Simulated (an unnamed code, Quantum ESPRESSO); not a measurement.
# Ballistic transmission: 4 layers of Pd in Mo(110), on the host's sites, part 2 of 4

How well does the junction conduct in the ballistic limit? It is: 4 layers of Pd in Mo(110), on the host's sites.

Quantum ESPRESSO 7.5; plane-wave DFT, PBEsol, GBRV ultrasoft pseudopotentials; cross-check by the unnamed code with PAW datasets.

So far. Step 2 (Self-consistent run): The run needed 45 iterations to bring the estimated error under 1e-07 Ry; the largest force on any atom, held or free, is 0.70 eV/Å.

## Step 3: The open system

Level of this step: transmission by pwcond, lead and junction from one cell; plane-wave DFT, PBEsol, GBRV ultrasoft pseudopotentials (Quantum ESPRESSO).

prefixt takes both regions from one run: the lead from 0 to bdl, the scattering region from bdl to bds (units of alat). ikind = 1 puts the same lead on both sides. The program's T_tot counts both spins in a run without spin; the tables below give T per spin.

File cond.in:

```
&inputcond
  outdir = './out'
  prefixt = 'scf'
  tran_file = 'cond.dat'
  bdl = 1.4142135633
  bds = 14.0549191804
  ikind = 1
  ewind = 4.0
  epsproj = 1e-05
  nz1 = 7
  energy0 = 0.4
  denergy = -0.4
/
21
  0.00000000 0.00000000 0.01562500
  0.00000000 0.12500000 0.03125000
  0.00000000 0.25000000 0.03125000
  0.00000000 0.37500000 0.03125000
  0.00000000 0.50000000 0.01562500
  0.12500000 0.00000000 0.06250000
  0.12500000 0.25000000 0.06250000
  0.12500000 0.37500000 0.06250000
  0.12500000 0.50000000 0.06250000
  0.25000000 0.00000000 0.06250000
  0.25000000 0.12500000 0.03125000
  0.25000000 0.37500000 0.06250000
  0.25000000 0.50000000 0.06250000
  0.25000000 0.62500000 0.03125000
  0.37500000 0.00000000 0.06250000
  0.37500000 0.12500000 0.06250000
  0.37500000 0.50000000 0.06250000
  0.37500000 0.62500000 0.06250000
  0.50000000 0.00000000 0.03125000
  0.50000000 0.12500000 0.06250000
  0.50000000 0.25000000 0.03125000
3
```

The run is started by

```
$ OMP_NUM_THREADS=1 mpirun -n 4 pwcond.x -in cond.in > cond.out
```

The log of the run:

```text
[banner, memory and clock lines left out]
Program PWCOND v.7.5 starts

          URL

     ./out/scf.save/

     IMPORTANT: XC functional enforced from input :
     Exchange-correlation= PBESOL
                           (   1   4  10   8   0   0   0)
     Any further DFT definition will be discarded
     Please, verify this is what you really want

     Check: negative core charge=   -0.000002

     negative rho (up, down):  3.160E-01 0.000E+00
     Reading collected, re-writing distributed wavefunctions

===== INPUT FILE containing all the regions =====

     GEOMETRY:

     lattice parameter (alat)  =       5.9715  a.u.
     the volume                =    2116.2706 (a.u.)^3
     the cross section         =      25.2149 (a.u.)^2
     l of the unit cell        =      14.0549 (alat)
     number of atoms/cell      =           20
     number of atomic types    =            2

     crystal axes: (cart. coord. in units of alat)
               a(1) = (  1.0000  0.0000  0.0000 )
               a(2) = (  0.5000  0.7071  0.0000 )
               a(3) = (  0.0000  0.0000 14.0549 )

   Cartesian axes

     site n.     atom                  positions (alat units)
          1        Mo     tau(  1)=(  0.0000  0.0000 14.0549  )
          2        Mo     tau(  2)=(  0.5000  0.0000  0.7071  )
          3        Mo     tau(  3)=(  0.0000  0.0000  1.4142  )
          4        Mo     tau(  4)=(  0.5000  0.0000  2.1213  )
          5        Mo     tau(  5)=(  0.0000  0.0000  2.8284  )
          6        Mo     tau(  6)=(  0.5000  0.0000  3.5355  )
          7        Mo     tau(  7)=(  0.0000  0.0000  4.2426  )
          8        Mo     tau(  8)=(  0.5000  0.0000  4.9497  )
          9        Pd     tau(  9)=(  0.0000  0.0000  5.6460  )
         10        Pd     tau( 10)=(  0.5000  0.0000  6.3313  )
         11        Pd     tau( 11)=(  0.0000  0.0000  7.0166  )
         12        Pd     tau( 12)=(  0.5000  0.0000  7.7019  )
         13        Mo     tau( 13)=(  0.0000  0.0000  8.3981  )
         14        Mo     tau( 14)=(  0.5000  0.0000  9.1052  )
         15        Mo     tau( 15)=(  0.0000  0.0000  9.8123  )
         16        Mo     tau( 16)=(  0.5000  0.0000 10.5194  )
         17        Mo     tau( 17)=(  0.0000  0.0000 11.2265  )
         18        Mo     tau( 18)=(  0.5000  0.0000 11.9336  )
         19        Mo     tau( 19)=(  0.0000  0.0000 12.6407  )
         20        Mo     tau( 20)=(  0.5000  0.0000 13.3478  )

     nr1s                      =           25
     nr2s                      =           24
     nr3s                      =          360
     nr1sx                     =           25
     nr2sx                     =           24
     nr3sx                     =          360
     nr1                       =           27
     nr2                       =           24
     nr3                       =          384
     nr1x                      =           27
     nr2x                      =           24
     nr3x                      =          384

 _______________________________
  Radii of nonlocal spheres:

     type       ibeta     ang. mom.          radius (alat units)
       Mo         1         0                    0.3744
       Mo         2         0                    0.3744
       Mo         3         1                    0.3744
       Mo         4         1                    0.3744
       Mo         5         2                    0.3744
       Mo         6         2                    0.3744
       Pd         1         0                    0.3904
       Pd         2         0                    0.3904
       Pd         3         1                    0.3904
       Pd         4         1                    0.3904
       Pd         5         2                    0.3904
       Pd         6         2                    0.3904
----- General information -----

--- T calc. with identical leads (ikind=1) ---

     nrx                       =           25
     nry                       =           24
     nz1                       =            7

     energy0               =         4.0E-01
     denergy               =        -4.0E-01
     nenergy               =          3
     ecut2d                =         4.0E+01
     ewind                 =         4.0E+00
     epsproj               =         1.0E-05

     number of k_|| points=   21
                       cryst. coord.
        k(    1) = (   0.0000000   0.0000000), wk =   0.0156250
        k(    2) = (   0.0000000   0.1250000), wk =   0.0312500
        k(    3) = (   0.0000000   0.2500000), wk =   0.0312500
        k(    4) = (   0.0000000   0.3750000), wk =   0.0312500
        k(    5) = (   0.0000000   0.5000000), wk =   0.0156250
        k(    6) = (   0.1250000   0.0000000), wk =   0.0625000
        k(    7) = (   0.1250000   0.2500000), wk =   0.0625000
        k(    8) = (   0.1250000   0.3750000), wk =   0.0625000
        k(    9) = (   0.1250000   0.5000000), wk =   0.0625000
        k(   10) = (   0.2500000   0.0000000), wk =   0.0625000
        k(   11) = (   0.2500000   0.1250000), wk =   0.0312500
        k(   12) = (   0.2500000   0.3750000), wk =   0.0625000
        k(   13) = (   0.2500000   0.5000000), wk =   0.0625000
        k(   14) = (   0.2500000   0.6250000), wk =   0.0312500
        k(   15) = (   0.3750000   0.0000000), wk =   0.0625000
        k(   16) = (   0.3750000   0.1250000), wk =   0.0625000
        k(   17) = (   0.3750000   0.5000000), wk =   0.0625000
        k(   18) = (   0.3750000   0.6250000), wk =   0.0625000
        k(   19) = (   0.5000000   0.0000000), wk =   0.0312500
        k(   20) = (   0.5000000   0.1250000), wk =   0.0625000
        k(   21) = (   0.5000000   0.2500000), wk =   0.0312500
----- Information about left/right lead -----

     nocros                   =           18
     noins                    =           18
     norb                     =           54
     norbf                    =          342
     nrz                      =           36

      iorb      type   ibeta   ang. mom.   m       position (alat)
        1        1       1        0        1   taunew(   1)=(  0.0000  0.0000  0.0000)
        2        1       2        0        1   taunew(   2)=(  0.0000  0.0000  0.0000)
        3        1       3        1        1   taunew(   3)=(  0.0000  0.0000  0.0000)
        4        1       3        1        2   taunew(   4)=(  0.0000  0.0000  0.0000)
        5        1       3        1        3   taunew(   5)=(  0.0000  0.0000  0.0000)
        6        1       4        1        1   taunew(   6)=(  0.0000  0.0000  0.0000)
        7        1       4        1        2   taunew(   7)=(  0.0000  0.0000  0.0000)
        8        1       4        1        3   taunew(   8)=(  0.0000  0.0000  0.0000)
[...]
303        1       6        2        2   taunew( 303)=(  0.0000  0.0000 11.2265)
      304        1       6        2        3   taunew( 304)=(  0.0000  0.0000 11.2265)
      305        1       6        2        4   taunew( 305)=(  0.0000  0.0000 11.2265)
      306        1       6        2        5   taunew( 306)=(  0.0000  0.0000 11.2265)
      307        1       1        0        1   taunew( 307)=(  0.5000  0.0000 11.9336)
      308        1       2        0        1   taunew( 308)=(  0.5000  0.0000 11.9336)
      309        1       3        1        1   taunew( 309)=(  0.5000  0.0000 11.9336)
      310        1       3        1        2   taunew( 310)=(  0.5000  0.0000 11.9336)
      311        1       3        1        3   taunew( 311)=(  0.5000  0.0000 11.9336)
      312        1       4        1        1   taunew( 312)=(  0.5000  0.0000 11.9336)
      313        1       4        1        2   taunew( 313)=(  0.5000  0.0000 11.9336)
      314        1       4        1        3   taunew( 314)=(  0.5000  0.0000 11.9336)
      315        1       5        2        1   taunew( 315)=(  0.5000  0.0000 11.9336)
      316        1       5        2        2   taunew( 316)=(  0.5000  0.0000 11.9336)
      317        1       5        2        3   taunew( 317)=(  0.5000  0.0000 11.9336)
      318        1       5        2        4   taunew( 318)=(  0.5000  0.0000 11.9336)
      319        1       5        2        5   taunew( 319)=(  0.5000  0.0000 11.9336)
      320        1       6        2        1   taunew( 320)=(  0.5000  0.0000 11.9336)
      321        1       6        2        2   taunew( 321)=(  0.5000  0.0000 11.9336)
      322        1       6        2        3   taunew( 322)=(  0.5000  0.0000 11.9336)
      323        1       6        2        4   taunew( 323)=(  0.5000  0.0000 11.9336)
      324        1       6        2        5   taunew( 324)=(  0.5000  0.0000 11.9336)
      325        1       1        0        1   taunew( 325)=(  0.0000  0.0000 12.6407)
      326        1       2        0        1   taunew( 326)=(  0.0000  0.0000 12.6407)
      327        1       3        1        1   taunew( 327)=(  0.0000  0.0000 12.6407)
      328        1       3        1        2   taunew( 328)=(  0.0000  0.0000 12.6407)
      329        1       3        1        3   taunew( 329)=(  0.0000  0.0000 12.6407)
      330        1       4        1        1   taunew( 330)=(  0.0000  0.0000 12.6407)
      331        1       4        1        2   taunew( 331)=(  0.0000  0.0000 12.6407)
      332        1       4        1        3   taunew( 332)=(  0.0000  0.0000 12.6407)
      333        1       5        2        1   taunew( 333)=(  0.0000  0.0000 12.6407)
      334        1       5        2        2   taunew( 334)=(  0.0000  0.0000 12.6407)
      335        1       5        2        3   taunew( 335)=(  0.0000  0.0000 12.6407)
      336        1       5        2        4   taunew( 336)=(  0.0000  0.0000 12.6407)
      337        1       5        2        5   taunew( 337)=(  0.0000  0.0000 12.6407)
      338        1       6        2        1   taunew( 338)=(  0.0000  0.0000 12.6407)
      339        1       6        2        2   taunew( 339)=(  0.0000  0.0000 12.6407)
      340        1       6        2        3   taunew( 340)=(  0.0000  0.0000 12.6407)
      341        1       6        2        4   taunew( 341)=(  0.0000  0.0000 12.6407)
      342        1       6        2        5   taunew( 342)=(  0.0000  0.0000 12.6407)
 ngper, shell number =           83          21
 ngper, n2d =           83          70
---  E-Ef =    0.4000000  k =    0.0000000   0.0000000
---  ie =          1  ik =          1
 Nchannels of the left tip =            2
 Right moving states:
   k1(2pi/a)   k2(2pi/a)   E-Ef (eV)
  -0.2027271   0.0000143   0.4000000
   0.4170859   0.0000060   0.4000000
 Left moving states:
   k1(2pi/a)   k2(2pi/a)   E-Ef (eV)
   0.2027271   0.0000143   0.4000000
  -0.4170859   0.0000060   0.4000000

 to transmit
 Band j to band i transmissions and reflections:
    j         i     |T_ij|^2    |R_ij|^2

    1 -->     1     0.91672     0.08328
    1 -->     2     0.00000     0.00000
   Total T_j, R_j =    0.91672  0.08328

    2 -->     1     0.00000     0.00000
    2 -->     2     0.14621     0.85379
   Total T_j, R_j =    0.14621  0.85379

E-Ef(ev), T(x2 spins) =    0.4000000   2.1258575
---  E-Ef =    0.0000000  k =    0.0000000   0.0000000
---  ie =          2  ik =          1
 Nchannels of the left tip =            2
 Right moving states:
   k1(2pi/a)   k2(2pi/a)   E-Ef (eV)
  -0.2491233   0.0000153   0.0000000
   0.3626170   0.0000060   0.0000000
 Left moving states:
   k1(2pi/a)   k2(2pi/a)   E-Ef (eV)
   0.2491233   0.0000153   0.0000000
  -0.3626170   0.0000060   0.0000000

 to transmit
 Band j to band i transmissions and reflections:
    j         i     |T_ij|^2    |R_ij|^2

    1 -->     1     0.91226     0.08774
    1 -->     2     0.00000     0.00000
   Total T_j, R_j =    0.91226  0.08774

    2 -->     1     0.00000     0.00000
    2 -->     2     0.91342     0.08658
   Total T_j, R_j =    0.91342  0.08658

E-Ef(ev), T(x2 spins) =    0.0000000   3.6513647
---  E-Ef =   -0.4000000  k =    0.0000000   0.0000000
---  ie =          3  ik =          1
 Nchannels of the left tip =            2
 Right moving states:
   k1(2pi/a)   k2(2pi/a)   E-Ef (eV)
  -0.2958579   0.0000166  -0.4000000
   0.3002621   0.0000061  -0.4000000
 Left moving states:
   k1(2pi/a)   k2(2pi/a)   E-Ef (eV)
   0.2958579   0.0000166  -0.4000000
  -0.3002620   0.0000061  -0.4000000

 to transmit
 Band j to band i transmissions and reflections:
    j         i     |T_ij|^2    |R_ij|^2

    1 -->     1     0.93097     0.06903
    1 -->     2     0.00000     0.00000
   Total T_j, R_j =    0.93097  0.06903

    2 -->     1     0.00000     0.00000
    2 -->     2     0.19913     0.80087
   Total T_j, R_j =    0.19913  0.80087

E-Ef(ev), T(x2 spins) =   -0.4000000   2.2601980
 ngper, shell number =           81          44
 ngper, n2d =           81          70
[... further energies and points left out ...]
---  E-Ef =    0.4000000  k =    0.5000000   0.2500000
---  ie =          1  ik =         21
 Nchannels of the left tip =            1
 Right moving states:
   k1(2pi/a)   k2(2pi/a)   E-Ef (eV)
   0.3103736  -0.0000074   0.4000000
 Left moving states:
   k1(2pi/a)   k2(2pi/a)   E-Ef (eV)
  -0.3103737  -0.0000074   0.4000000

 to transmit
 Band j to band i transmissions and reflections:
    j         i     |T_ij|^2    |R_ij|^2

    1 -->     1     0.00001     0.99999
   Total T_j, R_j =    0.00001  0.99999

E-Ef(ev), T(x2 spins) =    0.4000000   0.0000230
---  E-Ef =    0.0000000  k =    0.5000000   0.2500000
---  ie =          2  ik =         21
 Nchannels of the left tip =            1
 Right moving states:
   k1(2pi/a)   k2(2pi/a)   E-Ef (eV)
   0.2247479  -0.0000078   0.0000000
 Left moving states:
   k1(2pi/a)   k2(2pi/a)   E-Ef (eV)
  -0.2247479  -0.0000078   0.0000000

 to transmit
 Band j to band i transmissions and reflections:
    j         i     |T_ij|^2    |R_ij|^2

    1 -->     1     0.00003     0.99997
   Total T_j, R_j =    0.00003  0.99997

E-Ef(ev), T(x2 spins) =    0.0000000   0.0000609
---  E-Ef =   -0.4000000  k =    0.5000000   0.2500000
---  ie =          3  ik =         21
 Nchannels of the left tip =            1
 Right moving states:
   k1(2pi/a)   k2(2pi/a)   E-Ef (eV)
   0.1146999  -0.0000085  -0.4000000
 Left moving states:
   k1(2pi/a)   k2(2pi/a)   E-Ef (eV)
  -0.1146999  -0.0000085  -0.4000000

 to transmit
 Band j to band i transmissions and reflections:
    j         i     |T_ij|^2    |R_ij|^2

    1 -->     1     0.00235     0.99765
   Total T_j, R_j =    0.00235  0.99765

E-Ef(ev), T(x2 spins) =   -0.4000000   0.0046967
   T_tot     0.40000      0.48955E+00
   T_tot     0.00000      0.79071E+00
   T_tot    -0.40000      0.72533E+00

Note: The following floating-point exceptions are signalling: IEEE_UNDERFLOW_FLAG
Note: The following floating-point exceptions are signalling: IEEE_UNDERFLOW_FLAG
Note: The following floating-point exceptions are signalling: IEEE_UNDERFLOW_FLAG
Note: The following floating-point exceptions are signalling: IEEE_UNDERFLOW_FLAG
```

Read from the output:

* lead channels at the Fermi level, one spin: 0.9688
* transmission at the Fermi level, one spin: 0.3954
* conductance: 0.3954 G₀

Per spin; mean over the k mesh across the current. Open channels, zone mean against energy, zero at the Fermi level:

```tsv
energy (eV)	open channels, zone mean
-0.400	1.12
0.000	0.969
0.400	1.25
```

Per spin; mean over the k mesh across the current. The transmission, zone mean by energy, zero at the Fermi level:

```tsv
energy (eV)	transmission, zone mean
-0.400	0.363
0.000	0.395
0.400	0.245
```

At 0.000 eV; k in fractions of b1, b2. Transmission by k point:

```tsv
k1	k2	weight	t	channels
0	0	0.01562	1.826	2
0	0.125	0.03125	1.999	3
0	0.25	0.03125	0.3324	2
0	0.375	0.03125	0.3393	1
0	0.5	0.01562	0.6114	2
0.125	0	0.0625	1.033	2
0.125	0.25	0.0625	0.5781	2
0.125	0.375	0.0625	0	0
0.125	0.5	0.0625	0.9944	2
0.25	0	0.0625	0	0
0.25	0.125	0.03125	0.9438	1
0.25	0.375	0.0625	0	0
0.25	0.5	0.0625	0	0
0.25	0.625	0.03125	0.4063	1
0.375	0	0.0625	0.1981	2
0.375	0.125	0.0625	0.1085	1
0.375	0.5	0.0625	0	0
0.375	0.625	0.0625	0	0
0.5	0	0.03125	1.588	2
0.5	0.125	0.0625	0	0
0.5	0.25	0.03125	3.05e-5	1
```

The run is unpolarised; a magnetic state was not tried, may lie lower and would change T.

At no point does T exceed the number of channels.

(Continued in part 3 of 4.)

[Logs are printed without paths, hosts, clocks, repeated set-up lines and the standing remarks that a program may print on its own settings, such as how far it seeks lower states.]

[Hosts, paths, dates, database ids (printed as entryN), source tags and the programs' standing remarks are cut or masked in the printed files.]

[Maps of the electrostatic potential energy from the unnamed code leave out the sawtooth potential of an applied field or a dipole correction, so their vacuum need not be flat; planar profiles and work functions include it.]
